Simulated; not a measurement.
All numbers below come from an electronic-structure code, DFT PBE, scalar-relativistic, plane waves, PAW. Settings: cutoff 420 eV, Γ-centred meshes spaced at most about 0.3 Å⁻¹, and about 0.25 Å⁻¹ or finer for metals (2π included), Gaussian smearing. No spin polarisation in the final relaxations.

All energies are static (0 K, no zero-point motion).

Two forms of Si₃AsF were relaxed alike.

1.

```xyz
5
Lattice="2.5051 1.4463 5.1621 -2.5051 1.4463 5.1621 0.0000 -2.8927 5.1621" Properties=species:S:1:pos:R:3 pbc="T T T"
Si    0.0000   -1.4225    8.3405
Si   -1.2319    0.7113    8.3405
Si    1.2319    0.7113    8.3405
As    0.0000    0.0000    1.2226
F     0.0000    0.0000    6.6485
```

2.

```xyz
5
Lattice="4.4582 0.0000 0.0000 0.0000 4.4582 0.0000 0.0000 0.0000 4.4582" Properties=species:S:1:pos:R:3 pbc="T T T"
Si    0.0000    2.2291    2.2291
Si    2.2291    0.0000    2.2291
Si    2.2291    2.2291    0.0000
As    0.0000    0.0000    0.0000
F     2.2291    2.2291    2.2291
```

Task: Which form is favoured at zero pressure, and by what margin per atom?

Result: Cell 1 is lower, by 0.39 eV/atom. Cell 1 has space group R3m (No. 160), 22.4 Å³/atom and a gap of 0.24 eV on its mesh; cell 2 has the antiperovskite type, space group Pm-3m (No. 221), 17.7 Å³/atom and no gap. Counting As or Si atoms around F (for each partner element, those within 1.25 times its shortest distance or 1.15 times the sum of covalent radii, where it is the nearest in units of that sum or under 1.3; the shortest distance is added where it is long for a bond), cell 1 has F 3 from 2.2 Å and cell 2 has F 6 from 2.2 Å. Cell 1 holds Si–Si nets (shortest 2.46 Å); in cell 2 the shortest Si–Si distance is 3.15 Å. Even the lower one lies +0.13 eV/atom against the reference forms of the elements (uncorrected), a margin that errors in the energy of the gaseous reference can exceed. In cell 1, Si is surrounded by 1 F at 2.21 Å, 1 As at 2.45 Å and 4 Si at 2.46–2.55 Å; As is surrounded by 3 Si at 2.45 Å and 3 F at 2.90 Å; F has 3 Si at 2.21 Å and 3 As at 2.90 Å. In cell 2, around Si lie 2 F at 2.23 Å, 4 As at 3.15 Å and 8 Si at 3.15 Å; around As lie 12 Si at 3.15 Å; F has 6 Si at 2.23 Å. Both come from invented guesses. A third cell relaxed alike, in R32, lies 67 meV/atom below the lower of the two.

No dispersion correction is applied, so the spacing and binding between layers, chains or molecules are poorly described (R3m), and this can change margins and order among such cells. Kohn–Sham gaps at this level usually fall short of measured ones. Cells relaxed within their symmetry can be saddle points.

Cost: 3 of the runs behind this (PBE cell relaxation; inputs of 5 atoms) took 13 s to 6.2 min of wall time each, on one thread of Intel Xeon at 2.7 GHz. Launch command: `dft run input.yaml --threads 1 --pin off --max-ram 2560MiB --backend cpu --events-out ev --progress --plain --runs-dir out`. The hosts were shared, and the program was a development build.
